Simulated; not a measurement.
**From three elastic constants to directional properties of SiC**

Computed with an electronic-structure code, DFT HSE06, scalar-relativistic, plane waves, PAW. Plane waves to 420 eV; Γ-centred k mesh 14×14×14; Fermi-Dirac smearing of 0.15 eV. No spin polarisation.

The cell is fixed (symmetry leaves no force on the atoms) and stands under -0.2 GPa:
```cif
data_structure
_symmetry_space_group_name_H-M 'Fm-3m'
_symmetry_Int_Tables_number 225
_cell_length_a 4.0106
_cell_length_b 4.0106
_cell_length_c 4.0106
_cell_angle_alpha 90.000
_cell_angle_beta 90.000
_cell_angle_gamma 90.000
_cell_volume 64.51
loop_
_atom_site_label
_atom_site_type_symbol
_atom_site_symmetry_multiplicity
_atom_site_Wyckoff_symbol
_atom_site_fract_x
_atom_site_fract_y
_atom_site_fract_z
_atom_site_occupancy
Si1 Si 4 a 0.00000 0.00000 0.00000 1
C1 C 4 b 0.50000 0.00000 0.00000 1
```

The cell is the ideal cubic rocksalt prototype; this isn't the usual structure of the compound. In a metal, frequencies and elastic constants depend on the k mesh and the smearing, soft modes and shear constants most.

With ions relaxed, on the cubic axes: C11 = 505.1, C12 = 180.6, C44 = 429.3 GPa. The density is 4.128 g/cm³.

Task: Is the crystal stable against strain, and how anisotropic is it?

Result: Born's conditions hold: C11 + 2C12 = 866.3, C11 − C12 = 324.6 and C44 = 429.3 GPa are all positive. B = (C11 + 2C12)/3 = 288.8 GPa. The two shear moduli are C44 and C′ = (C11 − C12)/2 = 162.3 GPa, so Zener's ratio is A = C44/C′ = 2.65: the tetragonal shear C′ is the soft one, as in many fcc and bcc metals and zincblende crystals. The Cauchy pressure C12 − C44 is -248.7 GPa; it would vanish for pair forces between atoms on inversion centres at zero pressure, and a negative value is usual with directional bonding, though many-body forces give one in some ionic oxides too.

Task: Give the sound speeds along the three symmetry directions.

Result: The Christoffel equation gives ρv² for each branch:
| direction | branch | ρv² | GPa | v (m/s) |
| --- | --- | --- | --- | --- |
| [100] | L | C11 | 505.1 | 11062 |
| [100] | T (×2) | C44 | 429.3 | 10197 |
| [110] | L | (C11 + C12 + 2C44)/2 | 772.2 | 13676 |
| [110] | T, u ∥ [001] | C44 | 429.3 | 10197 |
| [110] | T, u ∥ [1-10] | (C11 − C12)/2 | 162.3 | 6270 |
| [111] | L | (C11 + 2C12 + 4C44)/3 | 861.2 | 14443 |
| [111] | T (×2) | (C11 − C12 + C44)/3 | 251.3 | 7802 |

Task: How does Young's modulus depend on direction?

Result: Inverting gives S11 = 2.439, S12 = -0.642, S44 = 2.329 TPa⁻¹. Along a unit vector (l, m, n), 1/E = S11 − 2(S11 − S12 − S44/2)(l²m² + m²n² + n²l²), where the last bracket is 0, 1/4 and 1/3 for [100], [110] and [111]: E = 410, 675 and 861 GPa. With A > 1 the body diagonal is stiffest. For a film on (001), the biaxial modulus is C11 + C12 − 2C12²/C11 = 557 GPa and the normal strain is −2C12/C11 = -0.71 times the in-plane one.

Cost: 2 runs of about 19 core-minutes in all, on Intel Xeon 6975P-C (Granite Rapids) (shared hosts).

Rocksalt SiC resists elastic shear, but its stiffness doesn't follow the Si–C bonds. These run along the cube axes, where Young's modulus is lowest (410 GPa), while the body diagonal, which has no nearest-neighbour bonds, reaches 861 GPa. The two shears explain this. The C44 strain tilts the bonds away from right angles, whereas the tetragonal strain keeps the angles and lengthens some bonds while shortening others. The large C44 therefore points to a high cost of bond bending, as expected of directional covalent bonding with strong carbon 2p character. Central forces between nearest neighbours alone would give no C44 at all in this unstressed lattice. In the tetragonal shear, stretching and compression both cost energy, and their costs add; the softer C′ may owe something to charge shifting between the axes as the cubic degeneracy of the p states is lifted. Positive elastic constants establish stability only against small homogeneous strains; a phonon instability at finite wavevector, which could prevent recovery of this high-pressure form on decompression, remains untested.
